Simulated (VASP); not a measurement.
# InP: response to an epitaxial strain

InP, F-43m (no. 216), 8 atoms in the cell. RPBE, relaxations at fixed in-plane lattice; PAW potentials In_d, P (PBE set).

## Input

INCAR.step1:
```
SYSTEM = InP
  PREC = Accurate
  ENCUT = 450
  EDIFF = 1E-8
  ISMEAR = 0
  SIGMA = 0.05
  LREAL = .FALSE.
  LASPH = .TRUE.
  NELM = 100
  ALGO = Normal
  LWAVE = .FALSE.
  LCHARG = .FALSE.
  GGA = RP
  IBRION = 2
  NSW = 60
  ISIF = 3
  EDIFFG = -0.002
  POTIM = 0.5
  KPAR = 4
```

INCAR.step2, as INCAR.step1 but for:
```
- EDIFFG = -0.002
+ EDIFFG = -5E-4
+ LATTICE_CONSTRAINTS = .FALSE. .FALSE. .TRUE.
```

KPOINTS:
```
Automatic mesh
0
Gamma
  5 5 5
  0 0 0
```

POSCAR.step1:
```
InP
1.0
    5.8610000000      0.0000000000      0.0000000000
    0.0000000000      5.8610000000      0.0000000000
    0.0000000000      0.0000000000      5.8610000000
In P
4 4
Direct
    0.0000000000      0.0000000000      0.0000000000
    0.0000000000      0.5000000000      0.5000000000
    0.5000000000      0.0000000000      0.5000000000
    0.5000000000      0.5000000000      0.0000000000
    0.2500000000      0.2500000000      0.2500000000
    0.2500000000      0.7500000000      0.7500000000
    0.7500000000      0.2500000000      0.7500000000
    0.7500000000      0.7500000000      0.2500000000
```

POSCAR.step2:
```
InP
1.0
    6.0156704102      0.0000000000      0.0000000000
    0.0000000000      6.0156704102      0.0000000000
    0.0000000000      0.0000000000      6.0156704102
In P
4 4
Direct
    0.0000000000      0.0000000000      0.0000000000
    0.0000000000      0.5000000000      0.5000000000
    0.5000000000      0.0000000000      0.5000000000
    0.5000000000      0.5000000000      0.0000000000
    0.2500000000      0.2500000000      0.2500000000
    0.2500000000      0.7500000000      0.7500000000
    0.7500000000      0.2500000000      0.7500000000
    0.7500000000      0.7500000000      0.2500000000
```

POSCAR.step4:
```
InP
1.0
    5.9855920582      0.0000000000      0.0000000000
    0.0000000000      5.9855920582      0.0000000000
    0.0000000000      0.0000000000      6.0156704102
In P
4 4
Direct
    0.0000000000      0.0000000000      0.0000000000
    0.0000000000      0.5000000000      0.5000000000
    0.5000000000      0.0000000000      0.5000000000
    0.5000000000      0.5000000000      0.0000000000
    0.2500000000      0.2500000000      0.2500000000
    0.2500000000      0.7500000000      0.7500000000
    0.7500000000      0.2500000000      0.7500000000
    0.7500000000      0.7500000000      0.2500000000
```

POSCAR.step6:
```
InP
1.0
    6.0006312342      0.0000000000      0.0000000000
    0.0000000000      6.0006312342      0.0000000000
    0.0000000000      0.0000000000      6.0156704102
In P
4 4
Direct
    0.0000000000      0.0000000000      0.0000000000
    0.0000000000      0.5000000000      0.5000000000
    0.5000000000      0.0000000000      0.5000000000
    0.5000000000      0.5000000000      0.0000000000
    0.2500000000      0.2500000000      0.2500000000
    0.2500000000      0.7500000000      0.7500000000
    0.7500000000      0.2500000000      0.7500000000
    0.7500000000      0.7500000000      0.2500000000
```

POSCAR.step8:
```
InP
1.0
    6.0307095862      0.0000000000      0.0000000000
    0.0000000000      6.0307095862      0.0000000000
    0.0000000000      0.0000000000      6.0156704102
In P
4 4
Direct
    0.0000000000      0.0000000000      0.0000000000
    0.0000000000      0.5000000000      0.5000000000
    0.5000000000      0.0000000000      0.5000000000
    0.5000000000      0.5000000000      0.0000000000
    0.2500000000      0.2500000000      0.2500000000
    0.2500000000      0.7500000000      0.7500000000
    0.7500000000      0.2500000000      0.7500000000
    0.7500000000      0.7500000000      0.2500000000
```

POSCAR.step10:
```
InP
1.0
    6.0457487623      0.0000000000      0.0000000000
    0.0000000000      6.0457487623      0.0000000000
    0.0000000000      0.0000000000      6.0156704102
In P
4 4
Direct
    0.0000000000      0.0000000000      0.0000000000
    0.0000000000      0.5000000000      0.5000000000
    0.5000000000      0.0000000000      0.5000000000
    0.5000000000      0.5000000000      0.0000000000
    0.2500000000      0.2500000000      0.2500000000
    0.2500000000      0.7500000000      0.7500000000
    0.7500000000      0.2500000000      0.7500000000
    0.7500000000      0.7500000000      0.2500000000
```

Commands (each step's output is kept before the next begins):
```
cat potpaw_PBE.64/In_d/POTCAR potpaw_PBE.64/P/POTCAR > POTCAR
cp INCAR.step1 INCAR
cp POSCAR.step1 POSCAR
mpirun -np 4 vasp_std > vasp.out
# POSCAR: the relaxed cell with a and b scaled by 1
cp INCAR.step2 INCAR
cp POSCAR.step2 POSCAR
mpirun -np 4 vasp_std > vasp.out
cp CONTCAR POSCAR
mpirun -np 4 vasp_std > vasp.out
# POSCAR: the relaxed cell with a and b scaled by 0.995
cp POSCAR.step4 POSCAR
mpirun -np 4 vasp_std > vasp.out
cp CONTCAR POSCAR
mpirun -np 4 vasp_std > vasp.out
# POSCAR: the relaxed cell with a and b scaled by 0.9975
cp POSCAR.step6 POSCAR
mpirun -np 4 vasp_std > vasp.out
cp CONTCAR POSCAR
mpirun -np 4 vasp_std > vasp.out
# POSCAR: the relaxed cell with a and b scaled by 1.0025
cp POSCAR.step8 POSCAR
mpirun -np 4 vasp_std > vasp.out
cp CONTCAR POSCAR
mpirun -np 4 vasp_std > vasp.out
# POSCAR: the relaxed cell with a and b scaled by 1.005
cp POSCAR.step10 POSCAR
mpirun -np 4 vasp_std > vasp.out
cp CONTCAR POSCAR
mpirun -np 4 vasp_std > vasp.out
```

## Result

- d ln c / d ln a, c relaxed at each in-plane lattice: -1.00
- Biaxial modulus (GPa): 82

Cells held at set in-plane strains, c relaxed:

| In-plane strain (%) | c (Å) | In-plane stress (GPa, compression positive) | Energy (meV/atom) | Gap on the mesh (eV) |
|---|---|---|---|---|
| -0.5 | 6.0468 | 0.42 | 0.4 | 0.43 |
| -0.2 | 6.0318 | 0.21 | 0.1 | 0.42 |
| 0.0 | 6.0169 | 0.01 | 0.0 | 0.42 |
| 0.2 | 6.0018 | -0.20 | 0.1 | 0.39 |
| 0.5 | 5.9867 | -0.40 | 0.3 | 0.36 |

VASP 6.6.1 took 752 s on 4 cores (AMD EPYC 9R45 (Zen 5)), a shared host.
